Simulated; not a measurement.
# Energy ranking of Si5P structures

The calculation used an electronic-structure code, DFT PBE, scalar-relativistic, plane waves, PAW. All cells share a 420 eV cutoff and Γ-centred k meshes spaced at most about 0.3 Å⁻¹ (about 0.25 or finer for metals, 2π included). No spin polarisation.

Formation energies are uncorrected and refer to the elements' standard structures at the same level. The references include black phosphorus.

Temperature and zero-point effects are left out. Larger cells and other orderings weren't all tried, so the list isn't exhaustive. For metals, differences of a few meV/atom aren't resolved. The reference form of P is held partly by dispersion forces, which this level lacks.

Invented guesses were relaxed alike, and ends that match in structure were merged. ΔE counts from the first row. Coordination counts Si atoms around P (those within 1.25 times the shortest such distance or 1.15 times the sum of covalent radii, 1.27 where that leaves under three; a plus sign parts nearer from farther groups; the shortest distance is added where it exceeds 1.18 times the sum of covalent radii). The ends were matched against large subsets of the Crystallography Open Database and the Materials Project, so a missing match doesn't prove that a structure is unreported.

| # | reached from | type and space group | atoms | Å³/atom | coordination | ΔE (meV/atom) | gap on mesh (eV) | in databases |
| --- | --- | --- | --- | --- | --- | --- | --- | --- |
| 1 | a relaxed cell, shaken at random and relaxed again | Amm2 (No. 38) | 6 | 21.2 | P 4 | 0 | 0.00 | no match |
| 2 | random cell | P6/mmm (No. 191) | 6 | 14.9 | P 8 | 146 | 0.00 | no match |
| 3 | MgHg5 type (P-6m2) | P-6m2 (No. 187) | 6 | 16.0 | P 6 | 219 | 0.00 | no match |
| 4 | random cell | Cmmm (No. 65) | 6 | 17.9 | P 6 | 222 | 0.00 | no match |
| 5 | random cell | P6/mmm (No. 191) | 6 | 14.7 | P 2+12 from 2.6 Å | 401 | 0.00 | no match |
| 6 | SmFe5 type (P6/mmm) | P6/mmm (No. 191) | 6 | 16.0 | P 6+12 from 2.8 Å | 537 | 0.00 | no match |
| 7 | ZrNi5 type (F-43m) | F-43m (No. 216) | 6 | 15.3 | P 16 from 3.0 Å | 550 | 0.00 | no match |

The lowest: Space group Amm2 (No. 38), orthorhombic, a = 4.100 Å, b = 5.663 Å, c = 10.969 Å. Si on a site of symmetry m has 4 Si at 2.33–2.39 Å; around Si on a second site of symmetry m lie 1 P at 2.32 Å and 3 Si at 2.36–2.39 Å; Si on a site of symmetry mm2 is surrounded by 2 P at 2.31 Å and 2 Si at 2.36 Å; P has 4 Si at 2.31–2.32 Å. Its energy over the elements is +0.13 eV/atom. The separate elements lie lower, so it is unstable against them. An observed structure of this formula, if there is one, may be missing.

```cif
data_structure
_symmetry_space_group_name_H-M 'P 1'
_symmetry_Int_Tables_number 1
_cell_length_a 4.1004
_cell_length_b 6.1724
_cell_length_c 6.1724
_cell_angle_alpha 54.609
_cell_angle_beta 90.000
_cell_angle_gamma 90.000
_cell_volume 127.35
loop_
_atom_site_label
_atom_site_type_symbol
_atom_site_fract_x
_atom_site_fract_y
_atom_site_fract_z
_atom_site_occupancy
Si1 Si 0.50000 0.40510 0.99278 1
Si2 Si 0.50000 0.99278 0.40510 1
Si3 Si 0.00000 0.59366 0.01102 1
Si4 Si 0.00000 0.01102 0.59366 1
Si5 Si 0.50000 0.54677 0.54677 1
P1 P 0.00000 0.45067 0.45067 1
```

The second: Space group P6/mmm (No. 191), hexagonal, a = 4.571 Å, c = 4.940 Å. Si on a site of symmetry -6m2 has 2 Si at 2.47 Å and 6 Si at 2.64 Å; Si on a second site of symmetry -6m2 has 2 Si at 2.47 Å, 3 P at 2.64 Å and 3 Si at 2.64 Å; Si on a site of symmetry 6/mmm has 2 P at 2.47 Å and 6 Si at 2.64 Å; P is surrounded by 2 Si at 2.47 Å and 6 Si at 2.64 Å. Counting Si atoms around P, the first has P 4 and the second has P 8. The first holds Si–Si nets (shortest 2.33 Å); the second holds Si–Si chains (shortest 2.47 Å). Shaken at random and relaxed again, row 4 falls into row 1, 222 meV/atom lower, so it is a saddle point or a shallow minimum. Cells without such a test can be saddle points. Some candidate types were left out of the draw beforehand, so a known form may be missing.
